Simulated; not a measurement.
## Structures of Ti2P3: which is lowest?

Plane-wave DFT with scalar-relativistic PAW potentials, cutoff 420 eV, Γ-centred meshes chosen by cell and gap, Gaussian smearing with energies taken to zero width. Every cell was relaxed (cell and atoms) in a run of its own, within the symmetry of its start. Functional: PBE.

Relaxed structures (starts from databases or built by putting these elements on another compound's sites):
A. Pn-3m, 10 atoms in the computed cell, a = 5.773 Å; sites (symmetry × multiplicity) Ti .-3m × 4, P -42.m × 6; start: built
B. R-3m, 5 atoms in the computed cell, a = 3.317 Å, c = 24.357 Å; sites (symmetry × multiplicity) Ti 3m × 6, P -3m × 3 + 3m × 6; start: built

Problem. Rank them by energy. Could pressure change the order?

Solution.
```tsv
structure	group	E − E(lowest) (meV/atom)	V (Å³/atom)	gap on mesh (eV)
B	R-3m	0.0	15.47	0.00
A	Pn-3m	342	19.24	0.00
```

B is lowest, 342 meV/atom under A. The lowest is also the densest of these, so pressure wouldn't bring one of the others in at first order. Other structures may lie lower than all of these, and vibrations aren't counted.

Run times: of two timed runs behind this (PBE cell relaxation; inputs of 5 to 10 atoms), the shorter needed 88 s of wall time and the longer 98 s, on one thread of Arm Neoverse V2. The hosts were shared, so the times are rough. The program was a development build.
